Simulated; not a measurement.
input.yaml

```yaml
crystal:
  lattice:
    - [2.6112834418, 0.0, 0.0]
    - [-1.3056417209, 2.2614377971, 0.0]
    - [0.0, 0.0, 9.2213236159]
  atoms:
    - { symbol: Cr, position: [0.0, 0.0, 1.0], spin: 1.5 }
    - { symbol: Cr, position: [0.0, 1.0, 0.5], spin: 1.5 }
    - { symbol: Cr, position: [0.3333333333, 0.6666666667, 0.25], spin: 1.5 }
    - { symbol: Cr, position: [0.6666666667, 0.3333333333, 0.75], spin: 1.5 }
hamiltonian:
  xc: rpbe
  pseudopotentials:
    kind: paw
    paw:
      Cr: "pseudopotentials/Cr.paw"
basis:
  ecutwfc: 420
  fft_grid_basis: typed
kpoints:
  mp_grid: { grid: [16, 16, 4], shift: [0, 0, 0] }
magnetization:
  spin_polarized: true
scf:
  occupations: { method: fermi_dirac, width: 0.05 }
  lower_state_search: "off"
output:
  stress: true
  write_density: true
  write_potential: true
  elf: true
  volumetric_format: npy
```

and its output:

```
Engine: dft, aarch64-unknown-linux-gnu
Pseudopotentials: kind: paw
Pseudopotential: Cr, paw, valence charge 14, recommended cutoff 420 eV (normal) 
Functional definition: RPBE
  parameter kappa = 0.804
  parameter beta = 0.06672455060314922
  exchange = rpbe_x(kappa = kappa, mu = beta*pi^2/3)
  correlation = pbe_c(beta = beta)
Crystal: 4 atoms, lattice volume = 54.454 Å³
Basis set: ecut = 420 eV, 1105 PW (Γ)
Bands: 38, of which v1, the nominal top of the filled ones, is band 28 counted from 1 (27 counted from 0)
Symmetry: 24 space group operations
Space group: P63/mmc (ITA 194), of the structure as read, at distance tolerance 3.8e-5 Å
Magnetic group: BNS 194.263 (UNI 1493), of the structure as read, at distance tolerance 3.8e-5 Å
k-points: 90 of 1024
Non-local potential: Cr, projectors of the file, l = 0: 3, l = 1: 2, l = 2: 3, l = 3: 1
PAW form: soft (Blöchl's): semilocal exchange-correlation on the pseudo side does not see the compensation charge
PAW frozen core: Cr, regenerated for the run's functional, and the local potential with it (the file was generated under x = pbe(κ = 0.804, μ = 0.2195149727645171), c = pbe(β = 0.06672455060314922))
PAW one-centre angular grid: Cr, 590 points (default); XC on 64 Gauss nodes
Initial density: superposition of atomic densities (chi_scale 0.1, normalization cell)
Starting moments: Σ|m| = 6 μB on 4 of 4 sites
Initial wavefunctions: pseudopotential atomic-orbital guess
Functional: x = rpbe, c = pbe(β = 0.06672455060314922)
SCF iter   1: F=—  HF=-13532.698626 eV  |F-HF|=—  |Δ(HF+E_count)|=         —  Δρ=1.87e-1 (↑1.87e-1 ↓5.66e-2)  dr2=2.52e1  dr2_m=3.00e0  M=3.136 μB ∫|m|=3.138 μB  β_m=0.30  ethr=3.10e-3  ⟨swp⟩=3.4  Hψ=20140  notcnv=0
SCF iter   2: F=—  HF=-13528.092958 eV  |F-HF|=—  |Δ(HF+E_count)|=    4.61e0  Δρ=9.71e-2 (↑9.71e-2 ↓3.28e-2)  dr2=6.21e0  dr2_m=1.13e0  M=3.333 μB ∫|m|=3.338 μB  β_m=0.30  ethr=3.10e-3  ⟨swp⟩=2.2  Hψ=14172  notcnv=0  defer=307
SCF iter   3: F=—  HF=-13526.862074 eV  |F-HF|=—  |Δ(HF+E_count)|=    1.23e0  Δρ=3.90e-2 (↑3.05e-2 ↓3.90e-2)  dr2=1.28e0  dr2_m=3.49e-1  M=3.550 μB ∫|m|=3.555 μB  β_m=0.30  ethr=3.10e-3  ⟨swp⟩=2.8  Hψ=13746  notcnv=0  defer=297
SCF iter   4: F=—  HF=-13527.159423 eV  |F-HF|=—  |Δ(HF+E_count)|=   2.97e-1  Δρ=6.23e-2 (↑6.23e-2 ↓5.28e-2)  dr2=1.04e1  dr2_m=3.08e-1  M=3.319 μB ∫|m|=3.328 μB  β_m=0.30  ethr=2.28e-3  ⟨swp⟩=2.4  Hψ=10399  notcnv=0  defer=198
SCF iter   5: F=—  HF=-13526.820022 eV  |F-HF|=—  |Δ(HF+E_count)|=   3.39e-1  Δρ=2.87e-2 (↑2.87e-2 ↓1.73e-2)  dr2=8.21e-2  dr2_m=2.57e-1  M=3.028 μB ∫|m|=3.037 μB  β_m=0.30  ethr=2.28e-3  ⟨swp⟩=2.9  Hψ=11947  notcnv=0  defer=193
SCF iter   6: F=—  HF=-13526.827542 eV  |F-HF|=—  |Δ(HF+E_count)|=   7.52e-3  Δρ=1.95e-2 (↑1.76e-2 ↓1.95e-2)  dr2=2.47e-3  dr2_m=1.71e-1  M=2.896 μB ∫|m|=2.905 μB  β_m=0.30  ethr=1.47e-4  ⟨swp⟩=2.7  Hψ=12694  notcnv=0  defer=192
...
SCF 1 converged in 32 iterations: F = -13526.991414 eV  dr2 = 6.67e-10
SCF converged after 32 iterations
Magnetization: 0.0001 μB (28.0000 up, 28.0000 down)
Absolute magnetization: 0.0001 μB (∫|ρ↑−ρ↓|, with the PAW one-centre terms)
Spin contamination: 0.0000 ħ² per cell (⟨S²⟩ above its minimum at these occupations)
Per-site moments (μB) at R_I (Å): [(1.9752938809752624e-5, 1.0771544197471528), (1.9752938809696127e-5, 1.0771544197471528), (1.545404108033294e-5, 1.0771544197471528), (1.545404108034368e-5, 1.0771544197471528)]
Free energy (F): -13526.991414 eV
Harris-Foulkes:  -13526.991414 eV  (|F-HF|=5.86e-10)
Internal energy: -13526.930326 eV  (E = F + TS)
E sigma→0 (E₀):  -13526.960870 eV
Entropy (-TS):   -0.061087 eV (-15.272 meV/atom)
Fermi energy:    15.967589 eV
--- Per-component energies (eV) ---
  E_band       = -752.844976
  E_kinetic    = 1358.998398
  E_local      = -5283.362485  (includes V_loc(G=0)·N_el)
  E_nonlocal   = 309.020122
  E_hartree    = 2260.390221
  E_xc         = -555.232654
  E_vxc        = -706.674122  (∫ρ·V_xc dr)
  E_paw        = -4795.019603  (= ΣΔE_a)
  E_vpaw       = -951.609086  (= ΣTr[D̂ρ^β])
  E_aug_tail   = 0.001305  (compensation charges beyond the density's cutoff)
  E_ewald      = -6821.522524
  E_core_change = -0.203106  (= ΣΔE_core)
  E_smearing   = -0.061087  (= −TS)
  E_closure    = 0.000000  (closes the sum)
  Σ components = -13526.991414   (vs F -13526.991414, Δ=0.00e0)
--- Stress (GPa, compression-positive) ---
      -20.517195       0.000000       0.000000
        0.000000     -20.517195      -0.000000
        0.000000      -0.000000     -18.574704
  P = ⅓ Tr σ = -19.8697 GPa (-198.697 kbar)
--- Band table (eV; the first three rows and the last of 180) ---
  k-point 0 ↑: bands = ["-55.7690", "-55.7402", "-55.7256", "-55.6967", "-27.2479", "-27.0362", "-27.0274", "-26.8109", "-26.6939", "-26.6939", "-26.6779", "-26.6779", "-26.6620", "-26.6620", "-26.6459", "-26.6459", "8.8350", "10.6267", "10.6376", "12.3625", "14.6464", "14.6606", "15.0466", "15.6324", "15.6324", "15.6988", "15.7007", "15.7007", "15.8353", "15.8353", "15.9187", "15.9187", "16.9424", "16.9424", "17.2932", "17.2932", "17.4705", "17.4705"]
  k-point 1 ↑: bands = ["-55.7663", "-55.7483", "-55.7175", "-55.6993", "-27.2316", "-27.1151", "-26.9477", "-26.8279", "-26.6923", "-26.6923", "-26.6817", "-26.6817", "-26.6582", "-26.6582", "-26.6475", "-26.6475", "8.9608", "9.9072", "11.3814", "12.2779", "14.6887", "14.7566", "15.0055", "15.4456", "15.6506", "15.6506", "15.7082", "15.7082", "15.8244", "15.8244", "15.8931", "15.8931", "16.9829", "16.9829", "17.2078", "17.2078", "17.5677", "17.5677"]
  k-point 2 ↑: bands = ["-55.7589", "-55.7589", "-55.7068", "-55.7068", "-27.1851", "-27.1851", "-26.8761", "-26.8761", "-26.6878", "-26.6878", "-26.6878", "-26.6878", "-26.6520", "-26.6520", "-26.6520", "-26.6520", "9.3286", "9.3286", "11.9693", "11.9693", "14.8955", "14.8955", "14.9756", "14.9756", "15.6915", "15.6915", "15.6915", "15.6915", "15.8414", "15.8414", "15.8414", "15.8414", "17.0837", "17.0837", "17.0837", "17.0837", "17.7132", "17.7132"]
  k-point 89 ↓: bands = ["-55.6403", "-55.6403", "-55.6251", "-55.6251", "-27.1106", "-27.1106", "-27.0904", "-27.0904", "-27.0237", "-27.0237", "-27.0011", "-27.0011", "-26.9039", "-26.9039", "-26.8839", "-26.8839", "13.7157", "13.7157", "13.9729", "13.9729", "14.1451", "14.1451", "14.2036", "14.2036", "15.0382", "15.0382", "15.0511", "15.0511", "16.1969", "16.1969", "16.7567", "16.7567", "17.5969", "17.5969", "17.8281", "17.8281", "21.9697", "21.9697"]
```

The RPBE equation of state behind this (4 atoms in its input) took 34 s of wall time on 2 threads (processor not recorded). The program was a development build.
